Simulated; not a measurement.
The structure comes from a relaxation in the same program, started in the zincblende type. Whether it is a known phase or the ground state wasn't checked. The listed cell was then made from it by scaling, straining or moving an atom.

An input for TlF: DFT, PBE, all-electron LAPW, scalar-relativistic.

```yaml
crystal:
  lattice:
    - [0.0, 3.0789585975, 3.0789585975]
    - [3.0789585975, 0.0, 3.0789585975]
    - [3.0789585975, 3.0789585975, 0.0]
  atoms:
    - { symbol: Tl, position: [-0.0081196285, 0.0081196285, 0.0081196285] }
    - { symbol: F, position: [0.25, 0.25, 0.25] }
kpoints:
  mp_grid: { grid: [13, 13, 13] }
scf:
  occupations: { method: fermi_dirac, width: 0.05 }
hamiltonian:
  xc: pbe
  pseudopotentials: { kind: all_electron, lapw: { basis_error: 0.0005 } }
output:
  forces: true
  stress: true
  eigenvalues: true
```

Set-up and iterations as logged by the program (the results part is left out, to be predicted):

```
LAPW: plane waves up to 8.325 Å⁻¹, error target 5.0e-4 eV per atom; small_component_spin mean_spin; F in spheres of 1.186 Å, 7 of its electrons in bands, Dirac shells []; Tl in spheres of 1.452 Å, 45 of its electrons in bands, Dirac shells []
Engine: dft
Pseudopotentials: kind: all_electron
Pseudopotential: Tl, LAPW, valence charge 45, Koelling and Harmon's equation, gaussian nucleus
Pseudopotential: F, LAPW, valence charge 7, Koelling and Harmon's equation, gaussian nucleus
Functional definition: PBE
  parameter kappa = 0.804
  parameter beta = 0.06672455060314922
  exchange = pbe_x(kappa = kappa, mu = beta*pi^2/3)
  correlation = pbe_c(beta = beta)
Crystal: 2 atoms, lattice volume = 58.377 Å³
Basis set: ecut = 264.05308222780417 eV, 537 PW (Γ), exchange–correlation at level 2
Bands: 32, of which v1, the nominal top of the filled ones, is band 26 counted from 1 (25 counted from 0)
Symmetry: 4 space group operations
Space group: Imm2 (ITA 44), of the structure as read, at distance tolerance 3.9e-5 Å
k-points: 343 of 2197 (time reversal used)
Non-local potential: Tl, projectors of the file, none
Non-local potential: F, projectors of the file, none
Initial density: superposition of atomic densities (chi_scale 0.1, normalization cell, long waves kept (reshape's long-wave potential 0.02 eV rms))
Initial wavefunctions: plane waves of lowest kinetic energy (no species holds an atomic orbital)
Functional: x = pbe(κ = 0.804, μ = 0.2195149727645171), c = pbe(β = 0.06672455060314922)
iter 1 solved again at ethr=3.10e-3 eV; its pass at ethr=1.00e-1 eV (dr2=1.61e0 eV) is discarded
SCF iter   1: F=—  HF=-553497.051890 eV  |F-HF|=—  |Δ(HF+E_count)|=         —  Δρ=3.71e-2  dr2=1.61e0  ethr=3.10e-3  ⟨swp⟩=2.0  Hψ=62100  notcnv=0
iter 2 solved again at ethr=2.96e-4 eV; its pass at ethr=3.10e-3 eV (dr2=1.54e-1 eV) is discarded
SCF iter   2: F=—  HF=-553496.205848 eV  |F-HF|=—  |Δ(HF+E_count)|=   8.46e-1  Δρ=1.43e-2  dr2=1.54e-1  ethr=2.96e-4  ⟨swp⟩=2.0  Hψ=56960  notcnv=0
SCF iter   3: F=—  HF=-553495.633344 eV  |F-HF|=—  |Δ(HF+E_count)|=   5.73e-1  Δρ=1.01e-2  dr2=1.29e-1  ethr=2.96e-4  ⟨swp⟩=3.0  Hψ=35395  notcnv=0
SCF iter   4: F=—  HF=-553495.628032 eV  |F-HF|=—  |Δ(HF+E_count)|=         —  Δρ=6.49e-3  dr2=4.58e-2  ethr=2.48e-4  ⟨swp⟩=3.0  Hψ=33065  notcnv=0
the basis was enlarged: its passes take 98.1 KiB over the memory plan, 1 of 1 planned eigensolver slots
SCF iter   5: F=—  HF=-553495.599401 eV  |F-HF|=—  |Δ(HF+E_count)|=   2.86e-2  Δρ=3.31e-3  dr2=1.18e-2  ethr=8.82e-5  ⟨swp⟩=2.0  Hψ=30582  notcnv=0
SCF iter   6: F=—  HF=-553495.589470 eV  |F-HF|=—  |Δ(HF+E_count)|=   9.93e-3  Δρ=5.07e-4  dr2=2.71e-4  ethr=2.28e-5  ⟨swp⟩=2.6  Hψ=32636  notcnv=0
SCF iter   7: F=—  HF=-553495.589218 eV  |F-HF|=—  |Δ(HF+E_count)|=   2.52e-4  Δρ=1.52e-4  dr2=2.49e-5  ethr=5.21e-7  ⟨swp⟩=2.1  Hψ=31255  notcnv=0
SCF iter   8: F=—  HF=-553495.589200 eV  |F-HF|=—  |Δ(HF+E_count)|=   1.81e-5  Δρ=1.48e-5  dr2=2.27e-7  ethr=4.79e-8  ⟨swp⟩=2.9  Hψ=31562  notcnv=0
SCF iter   9: F=-553495.589200 eV  HF=-553495.589200 eV  |F-HF|=8.15e-10  |Δ(HF+E_count)|=   1.88e-7  Δρ=1.26e-6  dr2=1.29e-9  ethr=4.37e-10  ⟨swp⟩=3.0  Hψ=31782  notcnv=0
```

Problem. What pressure will this run report?

Solution. 0.04 GPa (positive in compression).

Problem. How large will the largest force be?

Solution. 0.058 eV/Å.

Timing: the run behind this (2 atoms in its input) needed 3.8 min on one thread (processor not recorded). The program was a development build.
